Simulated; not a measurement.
Free-standing sheet of SrBrCl (a trial structure of the 1H type), relaxed with PBE+D3(BJ):

```yaml
crystal:
  lattice:
    - [4.23962, 0.00000, 0.00000]
    - [-2.11981, 3.67162, 0.00000]
    - [0.00000, 0.00000, 32.00000]
  periodic: [true, true, false]
  atoms:
    - { symbol: Sr, position: [0.00000, 0.00000, 0.50247] }
    - { symbol: Cl, position: [0.33333, 0.66667, 0.55291] }
    - { symbol: Br, position: [0.33333, 0.66667, 0.44462] }
```

The first numbers come from DFT PBE+D3(BJ), scalar-relativistic, plane waves, PAW. Cutoff 420 eV; k points 6×6×1 on the computed 3-atom cell (Γ-centred); Gaussian smearing, width 0.02 eV; no spin polarisation. The sheet is isolated along c (Coulomb cut-off).

```yaml
Band_gap_on_the_sampled_k_points: 4.68 eV
Least_direct_gap: 4.70 eV
Ionisation_potential_from_the_Kohn-Sham_band_edge: 7.69 eV (top face), 7.92 eV (bottom face)
Electron_affinity_from_the_Kohn-Sham_band_edge: 3.01 eV (top face), 3.24 eV (bottom face)
```

Problem. What does HSE06+D3(BJ) give at the same atoms (6×6×1 mesh, 420 eV)?

Solution. Band gap on the sampled k points 5.86 eV; least direct gap 5.88 eV; ionisation potential from the Kohn-Sham band edge 8.54 eV (top face), 8.82 eV (bottom face); electron affinity from the Kohn-Sham band edge 2.67 eV (top face), 2.96 eV (bottom face).

Problem. What does r2SCAN give at the same atoms (6×6×1 mesh, 500 eV)?

Solution. Band gap on the sampled k points 5.09 eV; least direct gap 5.11 eV; ionisation potential from the Kohn-Sham band edge 8.03 eV (top face), 8.33 eV (bottom face); electron affinity from the Kohn-Sham band edge 2.94 eV (top face), 3.24 eV (bottom face).

Wall times with 3 atoms in the input: r2SCAN single point, 22 s; PBE+D3(BJ) single point, 29 s; HSE06+D3(BJ) single point, 14 min. They ran on one thread (processor not recorded). The times give a sense of scale, and aren't a controlled comparison. The program was a development build.
